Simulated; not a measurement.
# RuF3, trifluoride type: one geometry, two states

Aim: solve RuF3, trifluoride type (a known structure type filled with other elements, at an estimated volume) from each of its saved states, at one geometry and mesh, and see which is lowest and how they differ.

Method: DFT, PBE, with U_eff = 1.21 eV on Ru d, plane waves, PAW.

### Step 1. The structure

The structure is cubic, space group Pm-3m (No. 221). The conventional cell has a = 4.006 Å, b = 4.006 Å, c = 4.006 Å, α = 90.00°, β = 90.00°, γ = 90.00°. Ru (site symmetry m-3m) is surrounded by 6 F at 2.00 Å. F (site symmetry 4/mmm) has 2 Ru at 2.00 Å as nearest neighbours.

Coordinates:

```
Ru F
1.0
     4.00585    0.00000    0.00000
     0.00000    4.00585    0.00000
     0.00000    0.00000    8.01170
Ru F
2 6
Direct
  0.00000 0.00000 0.00000
  0.00000 0.00000 0.50000
  0.50000 0.00000 0.00000
  0.50000 0.00000 0.50000
  0.00000 0.50000 0.00000
  0.00000 0.50000 0.50000
  0.00000 0.00000 0.25000
  0.00000 0.00000 0.75000
```

The states: A, Ru1 up, Ru2 up (collinear spin); B, Ru1 up, Ru2 down (collinear spin). Each run reads its own saved solution as saved_state.

### Step 2. Run from state A

The input, input.yaml:

```yaml
crystal:
  lattice:
    - [4.00585096, 0.0, 0.0]
    - [0.0, 4.00585096, 0.0]
    - [0.0, 0.0, 8.01170193]
  atoms:
    - { symbol: Ru, position: [0.0, 0.0, 0.0], spin: 5.0 }
    - { symbol: Ru, position: [0.0, 0.0, 0.5], spin: 5.0 }
    - { symbol: F, position: [0.5, 0.0, 0.0] }
    - { symbol: F, position: [0.5, 0.0, 0.5] }
    - { symbol: F, position: [0.0, 0.5, 0.0] }
    - { symbol: F, position: [0.0, 0.5, 0.5] }
    - { symbol: F, position: [0.0, 0.0, 0.25] }
    - { symbol: F, position: [0.0, 0.0, 0.75] }
kpoints:
  mp_grid: { grid: [6, 6, 3], shift: [0, 0, 0] }
  band_path:
    path:
      - [0.0, 0.0, 0.0]
      - [0.0, 0.5, 0.0]
      - [0.5, 0.5, 0.0]
      - [0.0, 0.0, 0.0]
      - [0.5, 0.5, 1.0]
      - [0.0, 0.5, 0.0]
      - [0.5, 0.5, 1.0]
      - [0.5, 0.5, 0.0]
    npoints: 8
magnetization:
  spin_polarized: true
scf:
  occupations: { method: fermi_dirac }
  lower_state_search: "off"
  max_iter: 200
hamiltonian:
  pseudopotentials: { kind: paw }
  xc: pbe
  hubbard:
    projectors: all-electron-ortho-atomic
    sites: [{ species: Ru, l: d, u_eff: 1.21 }]
basis:
  ecutwfc: 420
  fft_grid_basis: typed
output:
  forces: true
  stress: true
  eigenvalues: true
  bader: true
  populations: true
  elf: true
  write_potential: true
  volumetric_format: npy
  dos:
    e_range: [-12, 8]
    de: 0.05
    projected: { site_lists: { F: [F], Ru: [Ru] } }
checkpoint:
  read: saved_state
```

Log, shortened:

```text
Warning: checkpoint.read: basis.xc_grid differs: saved 1, current 2 (points along each axis for each point of the dense box; where the key is left out runs that use forces, runs that use the stress, dielectric runs by a finite field, finite-displacement phonons, runs of [...]
Warning: RAYON_NUM_THREADS=1 ignored (pool sized by the plan → 1); use --threads N
Ru: projections on atomic orbitals take those of the free atom [Ar 3d10] 4s2 4p6 4d7 5s1, of charge +0.00 (hamiltonian.pseudopotentials.projection_atoms); the dataset's partial waves leave at most 8.1e-6 of an orbital's norm unspanned inside its sphere
F: projections on atomic orbitals take those of the free atom [He] 2s2 2p5, of charge +0.00 (hamiltonian.pseudopotentials.projection_atoms); the dataset's partial waves leave at most 1.6e-8 of an orbital's norm unspanned inside its sphere
[...]
Pseudopotentials: kind: paw
Pseudopotential: Ru, paw, valence charge 16, recommended cutoff 420 eV (normal), Ru.paw
Pseudopotential: F, paw, valence charge 7, recommended cutoff 420 eV (normal), F.paw
Functional definition: PBE
[...]
Crystal: 8 atoms, lattice volume = 128.563 Å³
Basis set: ecut = 420 eV, 2475 PW (Γ), exchange–correlation on 54×54×108 points (8 copies of the dense FFT grid, shifted against one another)
Bands: 51, of which v1, the nominal top of the filled ones, is band 37 counted from 1 (36 counted from 0)
Symmetry: 32 space group operations
Space group: Pm-3m (ITA 221), of the structure as read, at distance tolerance 5.0e-5 Å
[...]
Free energy (F): -16600.975238 eV
[...]
E sigma→0 (E₀):  -16600.890900 eV
Entropy (-TS):   -0.168675 eV (-21.084 meV/atom)
Fermi energy:    4.400673 eV
[...]
--- Forces (eV/Å), atoms counted from 1 ---
  atom   1  Ru     0.00000000     0.00000000     0.00000000
  atom   2  Ru     0.00000000     0.00000000     0.00000000
  atom   3  F     -0.00000000     0.00000000     0.00000000
  atom   4  F     -0.00000000     0.00000000     0.00000000
  atom   5  F      0.00000000     0.00000000     0.00000000
  atom   6  F      0.00000000     0.00000000    -0.00000000
  atom   7  F      0.00000000     0.00000000     0.00000000
  atom   8  F      0.00000000     0.00000000     0.00000000
[...]
--- Stress (GPa, compression-positive) ---
       -0.584134       0.000000       0.000000
        0.000000      -0.584134       0.000000
        0.000000       0.000000      -0.583974
  P = ⅓ Tr σ = -0.5841 GPa (-5.841 kbar)
--- Band table (eV; the first three rows and the last of 40) ---
[...]
Occupation matrices written to <dir>
--- Löwdin populations: 8 sites ---
  site symbol       q [e]    m [muB]
     0     Ru     14.5533     0.8384
     1     Ru     14.5533     0.8384
     2      F      7.4407     0.0785
     3      F      7.4407     0.0785
     4      F      7.4407     0.0785
     5      F      7.4407     0.0785
     6      F      7.4407     0.0785
     7      F      7.4407     0.0785
  spilling = 0.003371 (of n_electrons = 74.000000)
--- Bader charges: 8 sites ---
  site symbol  charge [e]  shift [e]    m [muB]
     0     Ru      1.8274     0.0005     0.8790
     1     Ru      1.8274     0.0005     0.8790
     2      F     -0.6091     0.0002     0.0724
     3      F     -0.6091     0.0002     0.0724
     4      F     -0.6091     0.0002     0.0724
     5      F     -0.6091     0.0002     0.0724
     6      F     -0.6091     0.0002     0.0724
     7      F     -0.6091     0.0002     0.0724
  estimated error of the sums over rays = 1.3e-4 e
```

Run time: 2 min. Hardware: 1 thread of an Arm CPU, shared host; peak memory 0.77 GiB.

### Step 3. What state A looks like

Counts of states in windows (eV from the Fermi level; tetrahedra), total and projected:

```tsv
from	to	total	up	down	F p	Ru d
-8.0	-7.0	5.27	2.44	2.83	3.96	1.06
-7.0	-6.0	8.01	4.45	3.56	6.67	1.17
-6.0	-5.0	7.66	3.67	3.99	6.01	1.62
-5.0	-4.0	11.11	5.55	5.55	10.69	0.35
-4.0	-3.0	3.03	1.16	1.86	3.02	0.01
-3.0	-2.0	0.35	0.35	0.00	0.03	0.32
-2.0	-1.0	3.38	2.93	0.45	0.74	2.62
-1.0	0.0	6.25	2.73	3.52	1.50	4.67
0.0	1.0	3.42	1.01	2.40	0.61	2.62
1.0	2.0	2.37	1.04	1.33	0.35	1.81
2.0	3.0	1.96	0.98	0.98	0.46	1.35
3.0	4.0	2.07	0.96	1.11	0.65	1.36
4.0	5.0	0.41	0.12	0.30	0.07	0.13
```

By element, from the tables in the log (a charge is positive for electrons lost): Löwdin charges also hold the electrons that the projection spills.

```tsv
element	atoms	Bader charge (e)	Bader volume (Å³)	Löwdin charge (e)	Bader moment, size (μB)
Ru	2	+1.83	12.8	+1.45	0.88
F	6	-0.61	14.8	-0.44	0.07
```

The Löwdin projection spills 0.3 % of the electrons and depends on the orbitals chosen; where it disagrees with Bader's partition, neither is an observable.

Occupation eigenvalues of the Hubbard shells:

```tsv
atom	shell	spin	eigenvalues
Ru1	d	up	0.29 0.29 0.99 0.99 0.99
Ru1	d	down	0.25 0.25 0.73 0.73 0.73
Ru2	d	up	0.29 0.29 0.99 0.99 0.99
Ru2	d	down	0.25 0.25 0.73 0.73 0.73
```

The main site moments: Ru1 up, Ru2 up.

### Step 4. Run from state B

Changes to input.yaml since step 2:

```diff
@@ -7,3 +7,3 @@
     - { symbol: Ru, position: [0.0, 0.0, 0.0], spin: 5.0 }
-    - { symbol: Ru, position: [0.0, 0.0, 0.5], spin: 5.0 }
+    - { symbol: Ru, position: [0.0, 0.0, 0.5], spin: -5.0 }
     - { symbol: F, position: [0.5, 0.0, 0.0] }
@@ -16,13 +16,2 @@
   mp_grid: { grid: [6, 6, 3], shift: [0, 0, 0] }
-  band_path:
-    path:
-      - [0.0, 0.0, 0.0]
-      - [0.0, 0.5, 0.0]
-      - [0.5, 0.5, 0.0]
-      - [0.0, 0.0, 0.0]
-      - [0.5, 0.5, 1.0]
-      - [0.0, 0.5, 0.0]
-      - [0.5, 0.5, 1.0]
-      - [0.5, 0.5, 0.0]
-    npoints: 8
 magnetization:
```

Log, shortened:

```text
Warning: checkpoint.read: basis.xc_grid differs: saved 1, current 2 (points along each axis for each point of the dense box; where the key is left out runs that use forces, runs that use the stress, dielectric runs by a finite field, finite-displacement phonons, runs of [...]
Warning: RAYON_NUM_THREADS=1 ignored (pool sized by the plan → 1); use --threads N
Ru: projections on atomic orbitals take those of the free atom [Ar 3d10] 4s2 4p6 4d7 5s1, of charge +0.00 (hamiltonian.pseudopotentials.projection_atoms); the dataset's partial waves leave at most 8.1e-6 of an orbital's norm unspanned inside its sphere
F: projections on atomic orbitals take those of the free atom [He] 2s2 2p5, of charge +0.00 (hamiltonian.pseudopotentials.projection_atoms); the dataset's partial waves leave at most 1.6e-8 of an orbital's norm unspanned inside its sphere
[...]
[... 2 set-up lines as earlier in the session ...]
[...]
--- Stress (GPa, compression-positive) ---
       -1.107766       0.000000       0.000000
        0.000000      -1.107766       0.000000
        0.000000       0.000000      -0.384311
  P = ⅓ Tr σ = -0.8666 GPa (-8.666 kbar)
--- Band table (eV; the first three rows and the last of 40) ---
[...]
Occupation matrices written to <dir>
--- Löwdin populations: 8 sites ---
  site symbol       q [e]    m [muB]
     0     Ru     14.5594     0.6573
     1     Ru     14.5594    -0.6573
     2      F      7.4372     0.0771
     3      F      7.4372    -0.0771
     4      F      7.4372     0.0771
     5      F      7.4372    -0.0771
     6      F      7.4431    -0.0000
     7      F      7.4431    -0.0000
  spilling = 0.003330 (of n_electrons = 74.000000)
--- Bader charges: 8 sites ---
  site symbol  charge [e]  shift [e]    m [muB]
     0     Ru      1.8258     0.0006     0.6858
     1     Ru      1.8258     0.0006    -0.6858
     2      F     -0.6069     0.0002     0.0701
     3      F     -0.6069     0.0002    -0.0701
     4      F     -0.6069     0.0002     0.0701
     5      F     -0.6069     0.0002    -0.0701
     6      F     -0.6119     0.0002     0.0000
     7      F     -0.6119     0.0002     0.0000
  estimated error of the sums over rays = 1.6e-4 e
```

It took 1.7 min on 1 thread of an Arm CPU, shared host; peak memory 0.53 GiB.

### Step 5. State B: levels and charges

Counts of states in windows (eV from the Fermi level; tetrahedra), total and projected:

```tsv
from	to	total	up	down	F p	Ru d
-8.0	-7.0	5.45	2.72	2.72	4.07	1.12
-7.0	-6.0	7.78	3.88	3.88	6.47	1.13
-6.0	-5.0	7.86	3.93	3.93	6.15	1.66
-5.0	-4.0	10.94	5.47	5.47	10.52	0.36
-4.0	-3.0	3.31	1.65	1.65	3.29	0.01
-3.0	-2.0	0.08	0.04	0.04	0.00	0.08
-2.0	-1.0	3.29	1.64	1.64	0.61	2.65
-1.0	0.0	6.56	3.28	3.28	1.62	4.86
0.0	1.0	3.37	1.69	1.69	0.63	2.56
1.0	2.0	2.47	1.23	1.23	0.36	1.88
2.0	3.0	1.92	0.95	0.95	0.45	1.32
3.0	4.0	2.14	1.07	1.07	0.66	1.40
4.0	5.0	0.38	0.19	0.19	0.07	0.12
```

By element, from the tables in the log (a charge is positive for electrons lost): Löwdin charges also hold the electrons that the projection spills.

```tsv
element	atoms	Bader charge (e)	Bader volume (Å³)	Löwdin charge (e)	Bader moment, size (μB)
Ru	2	+1.83	12.8	+1.44	0.69
F	6	-0.61	14.8	-0.44	0.00 to 0.07
```

Löwdin charges rest on a small set of atomic orbitals that misses 0.3 % of the electrons, so they need not add up to the cell's charge and can differ from Bader's even in sign.

Occupation eigenvalues of the Hubbard shells:

```tsv
atom	shell	spin	eigenvalues
Ru1	d	up	0.27 0.27 0.96 0.96 0.98
Ru1	d	down	0.25 0.25 0.76 0.77 0.77
Ru2	d	up	0.25 0.25 0.76 0.77 0.77
Ru2	d	down	0.27 0.27 0.96 0.96 0.98
```

The main site moments: Ru1 up, Ru2 down.

### Step 6. Results

```tsv
state	free energy (meV/atom)	largest site moment (μB)	size of the net moment (μB/cell)	gap (eV)	pressure (GPa)	largest force (eV/Å)	SCF cycles
A	0.0	0.67	2.19	metal	-0.6	0.00	17
B	4.2	0.52	0.00	metal	-0.9	0.00	24
```

**Reading.** State A wins by 4.2 meV per atom over B. Every run converged, so convergence alone does not show that a state is the lowest.
